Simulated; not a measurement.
Input and output for SnP: DFT, PBE, all-electron LAPW, scalar-relativistic.

The base volume is that of a database entry, with shape and atoms relaxed on PAW files at held volume, so it needn't be at zero pressure; the structure needn't be the stable phase, at rest or compressed.

Command: `dft run input.yaml --threads 1 --pin off --max-ram 2048MiB --backend cpu --events-out ev --progress --plain --runs-dir out` It took 45 s on 1 thread of Intel(R) Xeon(R) Platinum 8488C (Sapphire Rapids) (shared host), peak memory 0.52 GiB.

```yaml
crystal:
  lattice:
    - [-1.9278204282, 1.9278204282, 3.0115405133]
    - [1.9278204282, -1.9278204282, 3.0115405133]
    - [1.9278204282, 1.9278204282, -3.0115405133]
  atoms:
    - { symbol: Sn, position: [0.0045661684, 0.0045661684, 0.0] }
    - { symbol: P, position: [0.5674348316, 0.5674348316, 0.0] }
kpoints:
  mp_grid: { grid: [13, 13, 13] }
  band_path:
    path:
      - [0.0, 0.0, 0.0]
      - [0.0, 0.0, 0.5]
      - [0.25, 0.25, 0.25]
      - [0.0, 0.5, 0.0]
      - [0.0, 0.0, 0.0]
      - [0.5, 0.5, -0.5]
      - [0.3524461742, 0.6475538258, -0.3524461742]
      - [-0.3524461742, 0.3524461742, 0.3524461742]
      - [0.0, 0.0, 0.0]
    npoints: 14
scf:
  occupations: { method: fermi_dirac, width: 0.05 }
hamiltonian:
  xc: pbe
  pseudopotentials: { kind: all_electron, lapw: { basis_error: 0.001 } }
output:
  forces: true
  stress: true
  eigenvalues: true
  populations: true
```

Output:

```
Sn: projections on atomic orbitals take those of the free atom 1s2 2s2 2p6 3s2 3p6 3d10 4s2 4p6 4d10 5s2 5p2, of charge +0.00 (hamiltonian.pseudopotentials.projection_atoms)
P: projections on atomic orbitals take those of the free atom 1s2 2s2 2p6 3s2 3p3, of charge +0.00 (hamiltonian.pseudopotentials.projection_atoms)
LAPW: plane waves up to 7.605 Å⁻¹, error target 1.0e-3 eV per atom; small_component_spin mean_spin; P in spheres of 1.145 Å, 13 of its electrons in bands, Dirac shells []; Sn in spheres of 1.488 Å, 22 of its electrons in bands, Dirac shells [] (how accurate: hamiltonian.pseudopotentials.lapw.basis_error, Limitations)
Engine: dft
Pseudopotentials: kind: all_electron
Pseudopotential: Sn, LAPW, valence charge 22, lapw/all_electron/scalar/gaussian/Sn, Koelling and Harmon's equation, gaussian nucleus
Pseudopotential: P, LAPW, valence charge 13, lapw/all_electron/scalar/gaussian/P, Koelling and Harmon's equation, gaussian nucleus
Functional definition: PBE
  parameter kappa = 0.804
  parameter beta = 0.06672455060314922
  exchange = pbe_x(kappa = kappa, mu = beta*pi^2/3)
  correlation = pbe_c(beta = beta)
Crystal: 2 atoms, lattice volume = 44.769 Å³
Basis set: ecut = 220.3748407813598 eV, 339 PW (Γ), exchange–correlation at level 2
Bands: 22, of which v1, the nominal top of the filled ones, is band 18 counted from 1 (17 counted from 0)
Symmetry: 8 space group operations
Space group: I4mm (ITA 107), of the structure as read, at distance tolerance 3.6e-5 Å
k-points: 196 of 2197 (time reversal used)
Non-local potential: Sn, projectors of the file, none
Non-local potential: P, projectors of the file, none
Initial density: superposition of atomic densities (chi_scale 0.1, normalization cell, long waves kept (reshape's long-wave potential 0.00 eV rms))
Initial wavefunctions: plane waves of lowest kinetic energy (no species holds an atomic orbital)
Functional: x = pbe(κ = 0.804, μ = 0.2195149727645171), c = pbe(β = 0.06672455060314922)
iter 1 solved again at ethr=1.84e-3 eV; its pass at ethr=1.00e-1 eV (dr2=6.43e-1 eV) is discarded
SCF iter   1: F=—  HF=-177398.653724 eV  |F-HF|=—  |Δ(HF+E_count)|=         —  Δρ=2.81e-2  dr2=6.44e-1  ethr=1.84e-3  ⟨swp⟩=2.0  Hψ=28386  notcnv=0
preconditioner: auto → Kerker (q_TF=auto, 2.619 Å⁻¹)  [metal: Δε(μ)=0.067 eV  Ē_g=17.891 eV  σ=0.050 eV  W_gap=0.32  n_scr=14 (ndim 8)  ℏωp=24.2 eV  f_vac=0.000  D(μ)=0.50/eV (n_scr^D=0)]
SCF iter   2: F=—  HF=-177398.493355 eV  |F-HF|=—  |Δ(HF+E_count)|=   1.60e-1  Δρ=1.62e-2  dr2=2.01e-1  ethr=1.84e-3  ⟨swp⟩=2.0  Hψ=12593  notcnv=0
SCF iter   3: F=—  HF=-177398.460004 eV  |F-HF|=—  |Δ(HF+E_count)|=   3.34e-2  Δρ=7.37e-3  dr2=4.15e-2  ethr=5.73e-4  ⟨swp⟩=2.0  Hψ=12607  notcnv=0
iter 4 solved again at ethr=4.82e-6 eV; its pass at ethr=1.18e-4 eV (dr2=1.69e-3 eV) is discarded
SCF iter   4: F=—  HF=-177398.460225 eV  |F-HF|=—  |Δ(HF+E_count)|=         —  Δρ=1.71e-3  dr2=1.68e-3  ethr=4.82e-6  ⟨swp⟩=2.0  Hψ=21372  notcnv=0
the basis was enlarged: its passes take 59.6 KiB over the memory plan, 1 of 1 planned eigensolver slots
SCF iter   5: F=—  HF=-177398.458436 eV  |F-HF|=—  |Δ(HF+E_count)|=   1.79e-3  Δρ=6.65e-4  dr2=2.10e-4  ethr=4.80e-6  ⟨swp⟩=2.0  Hψ=11772  notcnv=0
SCF iter   6: F=—  HF=-177398.458639 eV  |F-HF|=—  |Δ(HF+E_count)|=   2.03e-4  Δρ=2.80e-4  dr2=4.60e-5  ethr=5.99e-7  ⟨swp⟩=3.0  Hψ=12426  notcnv=0
SCF iter   7: F=—  HF=-177398.458690 eV  |F-HF|=—  |Δ(HF+E_count)|=   5.11e-5  Δρ=7.42e-5  dr2=4.59e-6  ethr=1.31e-7  ⟨swp⟩=3.0  Hψ=12673  notcnv=0
SCF iter   8: F=—  HF=-177398.458692 eV  |F-HF|=—  |Δ(HF+E_count)|=   1.78e-6  Δρ=2.98e-5  dr2=7.04e-7  ethr=1.31e-8  ⟨swp⟩=3.0  Hψ=12532  notcnv=0
SCF iter   9: F=-177398.458692 eV  HF=-177398.458692 eV  |F-HF|=3.68e-8  |Δ(HF+E_count)|=   2.11e-7  Δρ=1.32e-5  dr2=9.96e-8  ethr=2.01e-9  ⟨swp⟩=2.0  Hψ=11771  notcnv=0
SCF 1 converged in 9 iterations: F = -177398.458692 eV  dr2 = 9.96e-8
NSCF: frozen V_eff on 113 k-points
SCF converged after 9 iterations
Free energy (F): -177398.458692 eV
Harris-Foulkes:  -177398.458692 eV  (|F-HF|=3.68e-8)
Internal energy: -177398.455076 eV  (E = F + TS)
E sigma→0 (E₀):  -177398.456884 eV
Entropy (-TS):   -0.003616 eV (-1.808 meV/atom)
Fermi energy:    11.911034 eV
--- Per-component energies (eV) ---
  E_band       = -1667.580265
  E_kinetic    = 186125.677637
  E_xc         = -5129.334556
  E_electrostatic = -358394.798157  (all electrons and nuclei)
  E_smearing   = -0.003616  (= −TS)
  E_closure    = 0.000000  (closes the sum)
  E_atoms      = -177389.234610  (free atoms, spherical and without spin; not in F)
  Σ components = -177398.458692   (vs F -177398.458692, Δ=0.00e0)
  Basis errors (estimates in eV, not in F): energy 4.2e-4 per atom: plane waves 3.7e-4 (2.1e-4 summed), levels above the bands 5.0e-60, relativity 2.6e-8, radial functions 4.5e-5, core shells 6.4e-9; eigenvalues (radial functions only) 9.6e-7; not estimated: angular momenta, meshes, grids; target (lapw.basis_error) 1.0e-3; muffin-tin radii P 1.145 Å, Sn 1.488 Å
--- Forces (eV/Å), atoms counted from 1 ---
  atom   1  Sn     0.00000000     0.00000000    -0.00814219
  atom   2  P     -0.00000000     0.00000000     0.00815496
  max |Σ_I F_I| component: 1.28e-5 eV/Å
--- Stress (GPa, compression-positive) ---
        0.903432       0.000000      -0.000000
        0.000000       0.903432       0.000000
       -0.000000       0.000000       0.825745
  P = ⅓ Tr σ = 0.8775 GPa (8.775 kbar)
--- Band table (eV; the first three rows and the last of 196) ---
  k-point 0: bands = ["-156.5364", "-117.5766", "-107.0299", "-107.0299", "-107.0056", "-73.3649", "-73.3641", "-73.3641", "-9.6268", "-9.6205", "-9.6107", "-9.6008", "-9.6008", "-1.0605", "9.9573", "10.4537", "10.4537", "10.9795", "15.9758", "16.7964", "16.7964", "17.2268"]
  k-point 1: bands = ["-156.5364", "-117.5766", "-107.0299", "-107.0299", "-107.0056", "-73.3649", "-73.3641", "-73.3641", "-9.6257", "-9.6172", "-9.6128", "-9.6018", "-9.5992", "-0.9544", "8.8589", "10.2518", "10.7948", "11.7412", "15.7955", "16.4337", "16.6561", "17.5428"]
  k-point 2: bands = ["-156.5364", "-117.5766", "-107.0299", "-107.0299", "-107.0056", "-73.3649", "-73.3641", "-73.3641", "-9.6253", "-9.6167", "-9.6084", "-9.6044", "-9.5950", "-0.6377", "7.7727", "9.7576", "10.3213", "13.1176", "14.9217", "15.7896", "16.1331", "18.0610"]
  k-point 195: bands = ["-156.5364", "-117.5766", "-107.0299", "-107.0299", "-107.0056", "-73.3650", "-73.3641", "-73.3641", "-9.6619", "-9.6297", "-9.6017", "-9.5704", "-9.5695", "1.3193", "5.0576", "7.7443", "8.8767", "9.5109", "15.0181", "19.2808", "19.6243", "19.6704"]
--- Löwdin populations: 2 sites ---
  site symbol       q [e]
     0     Sn     49.6604
     1      P     15.2747
  spilling = 0.000998 (of n_electrons = 65.000000)
```

populations.tsv:

```
# site	symbol	l	j	q
# orbitals = lowdin
# n_electrons = 65.000000
# spilling = 0.000998
# projection_atom_Sn: 1s2 2s2 2p6 3s2 3p6 3d10 4s2 4p6 4d10 5s2 5p2
# projection_atom_P: 1s2 2s2 2p6 3s2 3p3
0	Sn	0_1S	-	1.999999
0	Sn	0_2S	-	1.999972
0	Sn	0_3S	-	1.999578
0	Sn	0_4S	-	1.993976
0	Sn	0_5S	-	1.539086
0	Sn	1_2P	-	6.000000
0	Sn	1_3P	-	5.999969
0	Sn	1_4P	-	5.996292
0	Sn	1_5P	-	2.136810
0	Sn	2_3D	-	9.999999
0	Sn	2_4D	-	9.994715
1	P	0_1S	-	1.999910
1	P	0_2S	-	1.993220
1	P	0_3S	-	1.619740
1	P	1_2P	-	5.998834
1	P	1_3P	-	3.663022
```

Next run (volume at 0.8 of the series' base cell), as changes to the input before:

```diff
   lattice:
-    - [-1.9278204282, 1.9278204282, 3.0115405133]
-    - [1.9278204282, -1.9278204282, 3.0115405133]
-    - [1.9278204282, 1.9278204282, -3.0115405133]
+    - [-1.849783428, 1.849783428, 2.6167973075]
+    - [1.849783428, -1.849783428, 2.6167973075]
+    - [1.849783428, 1.849783428, -2.6167973075]
   atoms:
-    - { symbol: Sn, position: [0.0045661684, 0.0045661684, 0.0] }
-    - { symbol: P, position: [0.5674348316, 0.5674348316, 0.0] }
+    - { symbol: Sn, position: [0.036005403, 0.036005403, 0.0] }
+    - { symbol: P, position: [0.535995597, 0.535995597, 0.0] }
 kpoints:
-      - [0.3524461742, 0.6475538258, -0.3524461742]
-      - [-0.3524461742, 0.3524461742, 0.3524461742]
+      - [0.3749227709, 0.6250772291, -0.3749227709]
+      - [-0.3749227709, 0.3749227709, 0.3749227709]
-    npoints: 14
+    npoints: 6
 scf:
```

Results part of the output:

```
Warning: the atoms were moved onto the symmetric positions of the space group found under crystal.symmetry.tolerance 1.0e-5 (fractional; no operation is sought that the atoms, as they stand in a round, miss by more than twice it, and no atom is moved by as much as it), and the run uses the moved positions. Before a round's move an operation carried an atom to 5.13e-5 Å from where it should land, t
SCF 1 converged in 9 iterations: F = -177397.981508 eV  dr2 = 9.24e-9
NSCF: frozen V_eff on 49 k-points
SCF converged after 9 iterations
Free energy (F): -177397.981508 eV
Harris-Foulkes:  -177397.981508 eV  (|F-HF|=1.92e-9)
Internal energy: -177397.977096 eV  (E = F + TS)
E sigma→0 (E₀):  -177397.979302 eV
Entropy (-TS):   -0.004412 eV (-2.206 meV/atom)
Fermi energy:    16.205986 eV
--- Per-component energies (eV) ---
  E_band       = -1532.687451
  E_kinetic    = 186139.691739
  E_xc         = -5133.206303
  E_electrostatic = -358404.462532  (all electrons and nuclei)
  E_smearing   = -0.004412  (= −TS)
  E_closure    = 0.000000  (closes the sum)
  E_atoms      = -177389.234610  (free atoms, spherical and without spin; not in F)
  Σ components = -177397.981508   (vs F -177397.981508, Δ=0.00e0)
  Basis errors (estimates in eV, not in F): energy 3.8e-4 per atom: plane waves 3.4e-4 (1.8e-4 summed), levels above the bands 7.2e-56, relativity 2.8e-8, radial functions 3.9e-5, core shells 7.8e-9; eigenvalues (radial functions only) 2.1e-6; not estimated: angular momenta, meshes, grids; target (lapw.basis_error) 1.0e-3; muffin-tin radii P 1.138 Å, Sn 1.478 Å
--- Forces (eV/Å), atoms counted from 1 ---
  atom   1  Sn     0.00000000     0.00000000    -0.00000000
  atom   2  P     -0.00000000     0.00000000    -0.00000000
  max |Σ_I F_I| component: 1.18e-30 eV/Å
--- Stress (GPa, compression-positive) ---
       23.348436       0.000000      -0.000000
        0.000000      23.348436       0.000000
       -0.000000       0.000000      23.275212
  P = ⅓ Tr σ = 23.3240 GPa (233.240 kbar)
--- Band table (eV; the first three rows and the last of 196) ---
  k-point 0: bands = ["-152.4480", "-113.5762", "-102.9239", "-102.9239", "-102.9238", "-69.3734", "-69.3733", "-69.3733", "-5.7034", "-5.7033", "-5.6846", "-5.6845", "-5.6845", "1.2362", "14.4647", "14.4647", "14.4689", "15.8955", "21.6048", "21.6076", "21.6076", "23.0649"]
  k-point 1: bands = ["-152.4480", "-113.5762", "-102.9239", "-102.9239", "-102.9238", "-69.3734", "-69.3733", "-69.3733", "-5.7085", "-5.7012", "-5.6867", "-5.6797", "-5.6796", "1.3593", "13.5778", "14.2456", "14.2499", "16.9927", "21.0188", "21.0381", "21.6620", "21.6624"]
  k-point 2: bands = ["-152.4480", "-113.5762", "-102.9239", "-102.9239", "-102.9238", "-69.3734", "-69.3734", "-69.3733", "-5.7245", "-5.6952", "-5.6929", "-5.6661", "-5.6660", "1.7299", "12.4538", "13.7035", "13.7079", "17.7712", "19.3907", "20.0984", "21.9606", "21.9650"]
  k-point 195: bands = ["-152.4480", "-113.5761", "-102.9239", "-102.9239", "-102.9238", "-69.3740", "-69.3736", "-69.3736", "-5.8313", "-5.7202", "-5.6687", "-5.5985", "-5.5969", "5.3565", "8.6511", "10.2193", "11.8408", "12.4909", "18.1929", "24.6230", "25.1878", "26.0876"]
--- Löwdin populations: 2 sites ---
  site symbol       q [e]
     0     Sn     49.6430
     1      P     15.2705
  spilling = 0.001331 (of n_electrons = 65.000000)
```

Next run (volume at 0.6 of the series' base cell), as changes to the input before:

```diff
   lattice:
-    - [-1.849783428, 1.849783428, 2.6167973075]
-    - [1.849783428, -1.849783428, 2.6167973075]
-    - [1.849783428, 1.849783428, -2.6167973075]
+    - [-1.6806918168, 1.6806918168, 2.3773709152]
+    - [1.6806918168, -1.6806918168, 2.3773709152]
+    - [1.6806918168, 1.6806918168, -2.3773709152]
   atoms:
-    - { symbol: Sn, position: [0.036005403, 0.036005403, 0.0] }
-    - { symbol: P, position: [0.535995597, 0.535995597, 0.0] }
+    - { symbol: Sn, position: [0.036002113, 0.036002113, 0.0] }
+    - { symbol: P, position: [0.535998887, 0.535998887, 0.0] }
 kpoints:
-      - [0.3749227709, 0.6250772291, -0.3749227709]
-      - [-0.3749227709, 0.3749227709, 0.3749227709]
+      - [0.3749459804, 0.6250540196, -0.3749459804]
+      - [-0.3749459804, 0.3749459804, 0.3749459804]
```

Command: `dft run input.yaml --threads 1 --pin off --max-ram 2048MiB --backend cpu --events-out ev --progress --plain --runs-dir out` It took 30 s on 1 thread of Intel(R) Xeon(R) Platinum 8488C (Sapphire Rapids) (shared host), peak memory 0.66 GiB.

Results part of the output:

```
Warning: the atoms were moved onto the symmetric positions of the space group found under crystal.symmetry.tolerance 1.0e-5 (fractional; no operation is sought that the atoms, as they stand in a round, miss by more than twice it, and no atom is moved by as much as it), and the run uses the moved positions. Before a round's move an operation carried an atom to 1.53e-5 Å from where it should land, t
SCF 1 converged in 9 iterations: F = -177394.747802 eV  dr2 = 4.39e-9
NSCF: frozen V_eff on 49 k-points
SCF converged after 9 iterations
Free energy (F): -177394.747802 eV
Harris-Foulkes:  -177394.747802 eV  (|F-HF|=1.34e-9)
Internal energy: -177394.744264 eV  (E = F + TS)
E sigma→0 (E₀):  -177394.746033 eV
Entropy (-TS):   -0.003539 eV (-1.769 meV/atom)
Fermi energy:    23.214699 eV
--- Per-component energies (eV) ---
  E_band       = -1318.016258
  E_kinetic    = 186176.269790
  E_xc         = -5140.673266
  E_electrostatic = -358430.340787  (all electrons and nuclei)
  E_smearing   = -0.003539  (= −TS)
  E_closure    = 0.000000  (closes the sum)
  E_atoms      = -177389.234610  (free atoms, spherical and without spin; not in F)
  Σ components = -177394.747802   (vs F -177394.747802, Δ=0.00e0)
  Basis errors (estimates in eV, not in F): energy 3.8e-4 per atom: plane waves 3.3e-4 (1.8e-4 summed), levels above the bands 1.1e-56, relativity 2.8e-8, radial functions 4.6e-5, core shells 2.1e-7; eigenvalues (radial functions only) 1.6e-6; not estimated: angular momenta, meshes, grids; target (lapw.basis_error) 1.0e-3; muffin-tin radii P 1.045 Å, Sn 1.332 Å
--- Forces (eV/Å), atoms counted from 1 ---
  atom   1  Sn    -0.00000000     0.00000000     0.00000000
  atom   2  P     -0.00000000     0.00000000    -0.00000000
  max |Σ_I F_I| component: 1.97e-31 eV/Å
--- Stress (GPa, compression-positive) ---
      111.036753       0.000000       0.000000
        0.000000     111.036753       0.000000
        0.000000       0.000000     110.863104
  P = ⅓ Tr σ = 110.9789 GPa (1109.789 kbar)
--- Band table (eV; the first three rows and the last of 196) ---
  k-point 0: bands = ["-145.8213", "-107.2276", "-96.2744", "-96.2744", "-96.2743", "-63.0506", "-63.0506", "-63.0506", "0.3903", "0.3905", "0.4400", "0.4404", "0.4404", "4.7786", "20.7481", "20.7481", "20.7510", "26.0943", "28.0408", "28.0428", "28.0428", "30.2409"]
  k-point 1: bands = ["-145.8213", "-107.2276", "-96.2744", "-96.2744", "-96.2743", "-63.0508", "-63.0507", "-63.0506", "0.3750", "0.3962", "0.4334", "0.4529", "0.4532", "4.9368", "20.3070", "20.4447", "20.4477", "26.8127", "27.2130", "28.2526", "28.2534", "28.6998"]
  k-point 2: bands = ["-145.8213", "-107.2276", "-96.2744", "-96.2744", "-96.2743", "-63.0514", "-63.0509", "-63.0509", "0.3255", "0.4121", "0.4140", "0.4893", "0.4896", "5.4204", "19.4164", "19.7004", "19.7036", "25.2975", "26.0394", "28.7252", "28.8653", "28.8668"]
  k-point 195: bands = ["-145.8213", "-107.2274", "-96.2744", "-96.2744", "-96.2744", "-63.0540", "-63.0522", "-63.0521", "-0.0074", "0.3274", "0.4827", "0.6749", "0.6807", "11.0499", "12.8470", "16.0273", "17.1524", "19.1429", "23.8828", "33.5663", "34.6033", "34.7588"]
--- Löwdin populations: 2 sites ---
  site symbol       q [e]
     0     Sn     49.6372
     1      P     15.2287
  spilling = 0.002064 (of n_electrons = 65.000000)
```

Next run (volume at 0.55 of the series' base cell), as changes to the input before:

```diff
   lattice:
-    - [-1.6806918168, 1.6806918168, 2.3773709152]
-    - [1.6806918168, -1.6806918168, 2.3773709152]
-    - [1.6806918168, 1.6806918168, -2.3773709152]
+    - [-1.6326394271, 1.6326394271, 2.3094257029]
+    - [1.6326394271, -1.6326394271, 2.3094257029]
+    - [1.6326394271, 1.6326394271, -2.3094257029]
   atoms:
-    - { symbol: Sn, position: [0.036002113, 0.036002113, 0.0] }
-    - { symbol: P, position: [0.535998887, 0.535998887, 0.0] }
+    - { symbol: Sn, position: [0.0359995306, 0.0359995306, 0.0] }
+    - { symbol: P, position: [0.5360014694, 0.5360014694, 0.0] }
 kpoints:
-      - [0.3749459804, 0.6250540196, -0.3749459804]
-      - [-0.3749459804, 0.3749459804, 0.3749459804]
+      - [0.3749431869, 0.6250568131, -0.3749431869]
+      - [-0.3749431869, 0.3749431869, 0.3749431869]
```

Results part of the output:

```
Warning: the atoms were moved onto the symmetric positions of the space group found under crystal.symmetry.tolerance 1.0e-5 (fractional; no operation is sought that the atoms, as they stand in a round, miss by more than twice it, and no atom is moved by as much as it), and the run uses the moved positions. Before a round's move an operation carried an atom to 8.96e-6 Å from where it should land, t
SCF 1 converged in 8 iterations: F = -177392.883694 eV  dr2 = 4.94e-8
NSCF: frozen V_eff on 49 k-points
SCF converged after 8 iterations
Free energy (F): -177392.883694 eV
Harris-Foulkes:  -177392.883694 eV  (|F-HF|=2.30e-8)
Internal energy: -177392.879882 eV  (E = F + TS)
E sigma→0 (E₀):  -177392.881788 eV
Entropy (-TS):   -0.003811 eV (-1.906 meV/atom)
Fermi energy:    25.638846 eV
--- Per-component energies (eV) ---
  E_band       = -1243.029049
  E_kinetic    = 186191.696989
  E_xc         = -5143.392015
  E_electrostatic = -358441.184856  (all electrons and nuclei)
  E_smearing   = -0.003811  (= −TS)
  E_closure    = 0.000000  (closes the sum)
  E_atoms      = -177389.234610  (free atoms, spherical and without spin; not in F)
  Σ components = -177392.883694   (vs F -177392.883694, Δ=0.00e0)
  Basis errors (estimates in eV, not in F): energy 3.8e-4 per atom: plane waves 3.4e-4 (1.8e-4 summed), levels above the bands 4.9e-58, relativity 2.8e-8, radial functions 4.5e-5, core shells 5.3e-7; eigenvalues (radial functions only) 1.8e-6; not estimated: angular momenta, meshes, grids; target (lapw.basis_error) 1.0e-3; muffin-tin radii P 1.019 Å, Sn 1.290 Å
--- Forces (eV/Å), atoms counted from 1 ---
  atom   1  Sn    -0.00000000     0.00000000     0.00000000
  atom   2  P      0.00000000    -0.00000000     0.00000000
  max |Σ_I F_I| component: 1.58e-30 eV/Å
--- Stress (GPa, compression-positive) ---
      158.747487      -0.000000       0.000000
       -0.000000     158.747487       0.000000
        0.000000       0.000000     158.511971
  P = ⅓ Tr σ = 158.6690 GPa (1586.690 kbar)
--- Band table (eV; the first three rows and the last of 196) ---
  k-point 0: bands = ["-143.4853", "-105.0384", "-93.9294", "-93.9294", "-93.9294", "-60.8728", "-60.8728", "-60.8727", "2.4665", "2.4668", "2.5271", "2.5276", "2.5276", "6.0589", "23.0104", "23.0104", "23.0134", "29.7783", "30.3576", "30.3597", "30.3597", "32.2950"]
  k-point 1: bands = ["-143.4853", "-105.0384", "-93.9294", "-93.9294", "-93.9293", "-60.8731", "-60.8729", "-60.8729", "2.4459", "2.4743", "2.5179", "2.5440", "2.5445", "6.2291", "22.6442", "22.6810", "22.6842", "29.4145", "30.4397", "30.5855", "30.5864", "31.4297"]
  k-point 2: bands = ["-143.4853", "-105.0383", "-93.9294", "-93.9294", "-93.9293", "-60.8741", "-60.8733", "-60.8733", "2.3782", "2.4912", "2.4952", "2.5919", "2.5923", "6.7527", "21.8509", "21.8712", "21.8745", "27.8841", "28.1672", "31.2491", "31.2505", "32.2809"]
  k-point 195: bands = ["-143.4852", "-105.0380", "-93.9295", "-93.9295", "-93.9294", "-60.8784", "-60.8755", "-60.8753", "1.9303", "2.3712", "2.5881", "2.8386", "2.8470", "13.1391", "14.3770", "18.0091", "19.0762", "21.6695", "25.9557", "36.6673", "37.3893", "38.0874"]
--- Löwdin populations: 2 sites ---
  site symbol       q [e]
     0     Sn     49.6306
     1      P     15.2121
  spilling = 0.002421 (of n_electrons = 65.000000)
```

Spin–orbit coupling is left out, which matters for the heavy atoms.
